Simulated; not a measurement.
# Structure relaxation of BaPb

Method: DFT PBE, scalar-relativistic, plane waves, PAW. Cutoff 420 eV, Γ-centred k mesh, Gaussian smearing, no spin polarisation in the final step.

BaPb was placed on the caesium chloride structure type (Pm-3m, No. 221), with Ba in place of Cs, Pb in place of Cl, at a guessed volume.

```yaml
crystal:
  lattice:
    - [4.40585, 0.00000, 0.00000]
    - [0.00000, 4.40585, 0.00000]
    - [0.00000, 0.00000, 4.40585]
  atoms:
    - { symbol: Ba, position: [0.00000, 0.00000, 0.00000] }
    - { symbol: Pb, position: [0.50000, 0.50000, 0.50000] }
```

Cell and atoms relax at zero pressure; the relaxation can't lower the symmetry of the start.

Formation energies are uncorrected and refer to the elements' standard structures at the same level.

Question: Which crystal results?

Answer: It keeps Pm-3m (No. 221). The result has the caesium chloride structure. Conventional cell: a = 4.315 Å. Ba has 8 Pb at 3.74 Å and 6 Ba at 4.32 Å; Pb is coordinated by 8 Ba at 3.74 Å and 6 Pb at 4.32 Å.

```xyz
2
Lattice="4.3152 0.0000 0.0000 0.0000 4.3152 0.0000 0.0000 0.0000 4.3152" Properties=species:S:1:pos:R:3 pbc="T T T"
Ba    0.0000    0.0000    0.0000
Pb    2.1576    2.1576    2.1576
```

Question: What are its volume, energy, density and gap?

Answer: The volume per atom is 40.18 Å³ and the density is 7.12 g/cm³. The energy over the elements is -0.50 eV/atom and the gap on the 14×14×14 mesh is 0 eV (a metal).

The final run used a 14×14×14 mesh on its 2-atom cell and 0.10 eV smearing. The k mesh leaves about 4 meV/atom of noise in metals. Spin–orbit coupling is left out. Symmetry constrained the relaxation, so the result can be a saddle point. The steps took about 60 core-seconds in all.

Cost: 3 runs of about 1 core-minutes in all, on Intel Xeon Platinum 8375C (Ice Lake) (shared hosts).